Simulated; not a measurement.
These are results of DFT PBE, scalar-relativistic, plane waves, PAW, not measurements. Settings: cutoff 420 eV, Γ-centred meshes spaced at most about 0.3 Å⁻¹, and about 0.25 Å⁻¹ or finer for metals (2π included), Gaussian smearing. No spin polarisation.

These are static total energies at zero pressure.

Question: Order these relaxed structures of W4N by energy, lowest first, with the energy over the lowest of them.
A.

```
CELL_PARAMETERS angstrom
4.66863 -2.14030 0.00000
4.66863 2.14030 0.00000
-3.35284 0.00000 6.95830
ATOMIC_POSITIONS crystal
W 0.35838 0.35838 0.57687
W 0.13760 0.13760 0.18340
W 0.89472 0.89472 0.30291
W 0.86240 0.86240 0.81660
W 0.10528 0.10528 0.69709
W 0.62276 0.62276 0.95738
W 0.64162 0.64162 0.42313
W 0.37724 0.37724 0.04262
N 0.60776 0.60776 0.67875
N 0.39224 0.39224 0.32126
```

B.

```
CELL_PARAMETERS angstrom
4.13407 0.00000 0.00000
0.00000 4.13407 0.00000
0.00000 0.00000 4.13407
ATOMIC_POSITIONS crystal
W 0.50000 0.00000 0.00000
W 0.00000 0.50000 0.00000
W 0.00000 0.00000 0.50000
W 0.50000 0.50000 0.50000
N 0.00000 0.00000 0.00000
```

Answer: A (0 meV/atom), B (127 meV/atom). Forms: A C2/m; B Pm-3m. Counting W atoms around N (those within 1.25 times the shortest such distance or 1.15 times the sum of covalent radii): A has N 6; B has N 6. Origin: A, invented, then shaken at random and relaxed again; B, invented.

These runs have no spin–orbit coupling, which can matter for W. A magnetic state wasn't ruled out in cells without spin, among them Pm-3m. Cells relaxed within their symmetry can be saddle points. Some candidate types were left out of the draw beforehand, so a known form may be missing.
